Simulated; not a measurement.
(111) slab cut from the bulk of LaBi, 15 Å of vacuum:

```
CELL_PARAMETERS angstrom
4.70984 0.00000 0.00000
-2.35492 4.07884 0.00000
0.00000 0.00000 26.53670
ATOMIC_POSITIONS crystal
La 0.33333 0.66667 0.28263
Bi 0.66667 0.33333 0.35508
La 0.00000 0.00000 0.42754
Bi 0.33333 0.66667 0.50000
La 0.66667 0.33333 0.57246
Bi 0.00000 0.00000 0.64492
La 0.33333 0.66667 0.71737
```

The calculation used DFT PBE, scalar-relativistic, plane waves, PAW. Cutoff 420 eV; k points 9×9×1 on the computed 7-atom cell (Γ-centred); Gaussian smearing, width 0.10 eV; no spin polarisation. The cell repeats along c with a dipole correction in the vacuum.

This base run converges in 10 iterations with a largest force of 0.545 eV/Å and a work function of 3.08 eV on the top face.

Settings are then changed, some of them on purpose to poor values; changes count from the base run. The slab isn't stoichiometric, so no surface energy is given.

**Question.** What does each change do? dipole ramp at c = 0.667; field of 0.1 V/Å along c; functional r2SCAN (500 eV); no dipole correction, vacuum of 8 Å; functional LDA; vacuum of 10 Å; at most 5 SCF iterations; dipole ramp at c = 0.757.

**Answer.** 
```json
{"change": "dipole ramp at c = 0.667", "outcome": "refused", "SCF iterations": "0", "ΔE at zero smearing (meV/atom)": "", "Δφ top (eV)": "", "largest force (eV/Å)": ""}
{"change": "field of 0.1 V/Å along c", "outcome": "converged", "SCF iterations": "12", "ΔE at zero smearing (meV/atom)": "-1.3", "Δφ top (eV)": "", "largest force (eV/Å)": "0.549"}
{"change": "functional r2SCAN (500 eV)", "outcome": "converged", "SCF iterations": "12", "ΔE at zero smearing (meV/atom)": "", "Δφ top (eV)": "+0.10", "largest force (eV/Å)": "0.554"}
{"change": "no dipole correction, vacuum of 8 Å", "outcome": "converged", "SCF iterations": "10", "ΔE at zero smearing (meV/atom)": "-4.6", "Δφ top (eV)": "", "largest force (eV/Å)": "0.547"}
{"change": "functional LDA", "outcome": "converged", "SCF iterations": "9", "ΔE at zero smearing (meV/atom)": "", "Δφ top (eV)": "+0.14", "largest force (eV/Å)": "0.906"}
{"change": "vacuum of 10 Å", "outcome": "converged", "SCF iterations": "10", "ΔE at zero smearing (meV/atom)": "-0.3", "Δφ top (eV)": "-0.03", "largest force (eV/Å)": "0.543"}
{"change": "at most 5 SCF iterations", "outcome": "not converged", "SCF iterations": "5", "ΔE at zero smearing (meV/atom)": "", "Δφ top (eV)": "", "largest force (eV/Å)": ""}
{"change": "dipole ramp at c = 0.757", "outcome": "converged (net force over tolerance, vacuum below fermi)", "SCF iterations": "43", "ΔE at zero smearing (meV/atom)": "+246.4", "Δφ top (eV)": "-9.55", "largest force (eV/Å)": "6.527"}
```

Spin-orbit coupling is left out, which matters for the bands of heavy elements. The electron density reaches far into the vacuum, where a semilocal potential decays too fast, so work functions are less certain.

Time and hardware: 9 of the runs behind this (inputs of 2 to 7 atoms; 1 unconverged or failed) lasted 10 s to 4.3 min of wall time each (median 33 s), on 2 threads of Arm Neoverse V1. For example: PBE cell relaxation (2 atoms), 17 s; PBE single point (5 runs, 7 atoms), 10 s to 4.3 min each; LDA single point (7 atoms), 34 s; r2SCAN single point (7 atoms), 75 s. Launch command: `dft run input.yaml --threads 2 --pin off --max-ram 5632MiB --backend cpu --events-out ev --progress --plain --runs-dir out`. This isn't a like-for-like benchmark. The hosts were shared, so the times are rough. The program was a development build.
